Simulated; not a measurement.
Method: DFT PBE, scalar-relativistic, plane waves, PAW. Settings: cutoff 420 eV, Γ-centred meshes spaced at most about 0.3 Å⁻¹, and about 0.25 Å⁻¹ or finer for metals (2π included), Gaussian smearing. No spin polarisation.

All energies are static (0 K, no zero-point motion).

Task: Order these relaxed structures of SnTe3As by energy, lowest first, with the energy over the lowest of them.
A. Space group P6_3/mmc (No. 194), hexagonal, a = 7.296 Å, c = 6.634 Å. Sn has 12 Te at 3.65–3.84 Å; around Te lie 2 As at 2.82 Å, 2 Te at 3.36 Å and 4 Sn at 3.65–3.84 Å; As is surrounded by 6 Te at 2.82 Å and 2 As at 3.32 Å.
B. Space group P4mm (No. 99), tetragonal, a = 5.418 Å, c = 6.110 Å. Sn is surrounded by 4 Te at 3.13 Å; around Te on a site of symmetry 2mm lie 2 As at 2.87 Å and 2 Sn at 3.13 Å; Te on a site of symmetry 4mm has 1 As at 2.56 Å; As has 1 Te at 2.56 Å and 4 Te at 2.87 Å.
C. Space group Pm-3m (No. 221), cubic, a = 5.467 Å. Around Sn lie 12 Te at 3.87 Å; Te has 2 As at 2.73 Å, 4 Sn at 3.87 Å and 8 Te at 3.87 Å; As has 6 Te at 2.73 Å.
D. Space group Pm-3m (No. 221), cubic, a = 5.647 Å. Sn has 6 Te at 2.82 Å; Te has 2 Sn at 2.82 Å, 4 As at 3.99 Å and 8 Te at 3.99 Å; As is surrounded by 12 Te at 3.99 Å (long contacts).
E. Space group P4/mmm (No. 123), tetragonal, a = 6.082 Å, c = 5.350 Å. Sn has 2 As at 2.67 Å and 4 Te at 3.04 Å; around Te on a site of symmetry 4/mmm lie 4 Te at 3.04 Å; Te on a site of symmetry mmm is surrounded by 2 Sn at 3.04 Å and 2 Te at 3.04 Å; As has 2 Sn at 2.67 Å.

Result: B (0 meV/atom), A (50 meV/atom), C (202 meV/atom), E (293 meV/atom), D (701 meV/atom). Forms: B P4mm; A P6_3/mmc; C antiperovskite type, Pm-3m; E P4/mmm; D antiperovskite type, Pm-3m. Counting Sn or Te atoms around As (for each partner element, those within 1.25 times its shortest distance or 1.15 times the sum of covalent radii, where it is the nearest in units of that sum or under 1.3; the shortest distance is added where it is long for a bond): B has As 5; A has As 6; C has As 6; E has As 2; D has As 12 from 4.0 Å. All come from invented guesses. Even the lowest of the cells shown lies +0.12 eV/atom against the elements.

No dispersion correction is applied, so the spacing and binding between layers, chains or molecules are poorly described (P4mm), and this can change margins and order among such cells. These runs have no spin–orbit coupling, which can matter for Te. In P4mm, Pm-3m at 32.7 Å³/atom, P4/mmm, Pm-3m at 36.0 Å³/atom an odd number of electrons in the primitive cell allows no gap without spin; a larger cell or a magnetic state could open one. Cells relaxed within their symmetry can be saddle points. Some structure types and database cells were kept out of the candidates from the start, so a known form may be missing.
